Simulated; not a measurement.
Method: DFT PBE, scalar-relativistic, plane waves, PAW. All cells share a 420 eV cutoff and Γ-centred k meshes spaced about 0.3 Å⁻¹ or finer (0.25 for metals, 2π included). No spin polarisation.

All energies are static (0 K, no zero-point motion).

Two forms of Al3N were relaxed alike.

A. Space group P3m1 (No. 156), trigonal, a = 3.035 Å, c = 14.330 Å. Al on its first site is surrounded by 4 N at 1.86–1.91 Å; around Al on its second site lie 3 N at 1.89 Å and 12 Al at 3.01–3.14 Å; Al on its third site is surrounded by 1 N at 1.92 Å and 3 Al at 2.79 Å; Al on its fourth site is surrounded by 12 Al at 2.79–3.03 Å; around N on its first site lie 4 Al at 1.86–1.92 Å; 3 more sites not described.

B. Space group Cmcm (No. 63), orthorhombic, a = 2.813 Å, b = 10.791 Å, c = 7.242 Å. Around Al on a site of symmetry m lie 2 N at 1.99 Å; Al on a site of symmetry m2m is surrounded by 1 N at 1.97 Å; N has 5 Al at 1.97–1.99 Å.

Task: Which is lower in energy, and by how much?

Result: A is lower, by 188 meV/atom. A has space group P3m1 (No. 156), 14.3 Å³/atom and no gap on its mesh; B has space group Cmcm (No. 63), 13.7 Å³/atom and no gap. Counting Al atoms around N (those within 1.25 times the shortest such distance or 1.15 times the sum of covalent radii), A has N 4 and B has N 5. The lower one is the more open, so pressure narrows the difference. Both come from trial cells of a structure search.

Trial moments fell under 0.15 μB along the way in P3m1 and Cmcm; another start might hold them. With atoms moved at random, A (by 9 meV/atom) fell into a lower structure. B had no clear such test and can be a saddle point.

Wall times, where recorded: PBE single point (4 runs, 8 atoms), 16 to 20 s each on one thread; PBE cell relaxation (2 runs, 8 atoms), 56 s to 3.1 min each on one thread; PBE phonon run, 8.8 min on 3 threads. They ran on Intel Xeon at 2.7 GHz. Launch command of the longest: `dft run input.yaml --threads 3 --pin off --max-ram 7680MiB --backend cpu --events-out ev --progress --plain --runs-dir out`. This isn't a like-for-like benchmark. The hosts were shared, and the program was a development build.
